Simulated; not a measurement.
Method: DFT PBE, scalar-relativistic, plane waves, PAW. All cells share a 420 eV cutoff and Γ-centred k meshes spaced at most about 0.3 Å⁻¹ (about 0.25 or finer for metals, 2π included). No spin polarisation.

These are static total energies at zero pressure.

Two relaxed structures of Si3Sn4:

A.

```yaml
crystal:
  lattice:
    - [3.91724, -5.66673, 0.00000]
    - [3.91724, 5.66673, 0.00000]
    - [0.00000, 0.00000, 3.96419]
  atoms:
    - { symbol: Si, position: [0.50000, 0.00000, 0.50000] }
    - { symbol: Si, position: [0.00000, 0.50000, 0.50000] }
    - { symbol: Si, position: [0.00000, 0.00000, 0.00000] }
    - { symbol: Sn, position: [0.25169, 0.25169, 0.50000] }
    - { symbol: Sn, position: [0.74831, 0.74831, 0.50000] }
    - { symbol: Sn, position: [0.75894, 0.24106, 0.00000] }
    - { symbol: Sn, position: [0.24106, 0.75894, 0.00000] }
```

B.

```yaml
crystal:
  lattice:
    - [5.90760, 0.00000, 0.00000]
    - [0.00000, 5.90760, 0.00000]
    - [0.00000, 0.00000, 5.90760]
  atoms:
    - { symbol: Si, position: [0.00000, 0.50000, 0.00000] }
    - { symbol: Si, position: [0.50000, 0.00000, 0.00000] }
    - { symbol: Si, position: [0.00000, 0.00000, 0.50000] }
    - { symbol: Sn, position: [0.73512, 0.73512, 0.26488] }
    - { symbol: Sn, position: [0.73512, 0.26488, 0.73512] }
    - { symbol: Sn, position: [0.26488, 0.73512, 0.73512] }
    - { symbol: Sn, position: [0.26488, 0.26488, 0.26488] }
```

**Question.** Which form is favoured at zero pressure, and by what margin per atom?

**Answer.** They are level within the accuracy (5 meV/atom apart, with A the lower in these runs). A has space group Cmmm (No. 65), 25.1 Å³/atom and no gap on its mesh; B has space group P-43m (No. 215), 29.5 Å³/atom and no gap. Counting Si atoms around Sn (those within 1.25 times the shortest such distance or 1.15 times the sum of covalent radii; a slash parts the counts of unlike sites), A has Sn 4/5 and B has Sn 3. Even the lower one lies +0.33 eV/atom against the reference forms of the elements (uncorrected), so neither is stable at this level. Both come from invented guesses. The lowest form computed isn't among them: it has space group C2 (No. 5), 25.7 Å³/atom and lies 52 meV/atom below the best shown.

The k mesh leaves some 4 meV/atom of noise in the energy of each metallic cell. Cells relaxed within their symmetry can be saddle points. Some candidate types were left out of the draw beforehand, so a known form may be missing.
